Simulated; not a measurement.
Theory: DFT PBE, scalar-relativistic, plane waves, PAW. All cells share a 420 eV cutoff and Γ-centred k meshes spaced at most about 0.3 Å⁻¹ (about 0.25 or finer for metals, 2π included). No spin polarisation.

Each guess is relaxed in cell and atoms at zero pressure, on a coarse mesh first where it starts far from rest and then on a converged one. The steps can't lower the symmetry of the start, but it can rise. Energies are static (0 K, no zero-point motion).

Two unrelaxed guesses for In5Sb:

A.

```cif
data_structure
_symmetry_space_group_name_H-M 'P6/mmm'
_symmetry_Int_Tables_number 191
_cell_length_a 6.2280
_cell_length_b 6.2280
_cell_length_c 4.9664
_cell_angle_alpha 90.000
_cell_angle_beta 90.000
_cell_angle_gamma 120.000
_cell_volume 166.83
loop_
_atom_site_label
_atom_site_type_symbol
_atom_site_symmetry_multiplicity
_atom_site_Wyckoff_symbol
_atom_site_fract_x
_atom_site_fract_y
_atom_site_fract_z
_atom_site_occupancy
In1 In 2 c 0.33333 0.66667 0.00000 1
In2 In 3 g 0.50000 0.00000 0.50000 1
Sb1 Sb 1 a 0.00000 0.00000 0.00000 1
```

B.

```cif
data_structure
_symmetry_space_group_name_H-M 'P-62m'
_symmetry_Int_Tables_number 189
_cell_length_a 6.2340
_cell_length_b 6.2340
_cell_length_c 5.7945
_cell_angle_alpha 90.000
_cell_angle_beta 90.000
_cell_angle_gamma 120.000
_cell_volume 195.02
loop_
_atom_site_label
_atom_site_type_symbol
_atom_site_symmetry_multiplicity
_atom_site_Wyckoff_symbol
_atom_site_fract_x
_atom_site_fract_y
_atom_site_fract_z
_atom_site_occupancy
In1 In 3 g 0.00000 0.68074 0.50000 1
In2 In 2 c 0.66667 0.33333 0.00000 1
Sb1 Sb 1 a 0.00000 0.00000 0.00000 1
```

Question: Do they relax into the same structure? If not, which is lower?

Answer: No. B ends lower, by 171 meV/atom. A: P6/mmm at 27.8 Å³/atom → P6/mmm (CaCu5 type) at 30.1 Å³/atom; B: P-62m at 32.5 Å³/atom → P-62m at 27.8 Å³/atom. Counting In atoms around Sb (those within 1.25 times the shortest such distance or 1.15 times the sum of covalent radii, 1.27 where that leaves under three; a plus sign parts nearer from farther groups; the shortest distance is added where it exceeds 1.18 times the sum of covalent radii), the end of A has Sb 6+12 from 3.5 Å and the end of B has Sb 12 from 3.4 Å. End of A. Conventional cell: a = 6.096 Å, c = 5.620 Å. In on a site of symmetry -6m2 has 6 In at 3.32 Å, 3 Sb at 3.52 Å and 3 In at 3.52 Å; around In on a site of symmetry mmm lie 4 In at 3.05 Å and 4 In at 3.32 Å; around Sb lie 6 In at 3.52 Å and 12 In at 4.15 Å. End of B. Conventional cell: a = 5.890 Å, c = 5.557 Å. In on a site of symmetry m2m is surrounded by 10 In at 3.38–3.41 Å and 2 Sb at 3.40 Å; In on a site of symmetry -6 has 9 In at 3.40–3.41 Å and 3 Sb at 3.40 Å; around Sb lie 12 In at 3.40 Å.

Ends held by symmetry can be saddle points. Neither end is the lowest form computed: that has space group P-1 (No. 2) and lies 10 meV/atom below the better end. Spin–orbit coupling, which can matter for Sb, is left out. Some candidate types were left out of the draw beforehand, so a known form may be missing.
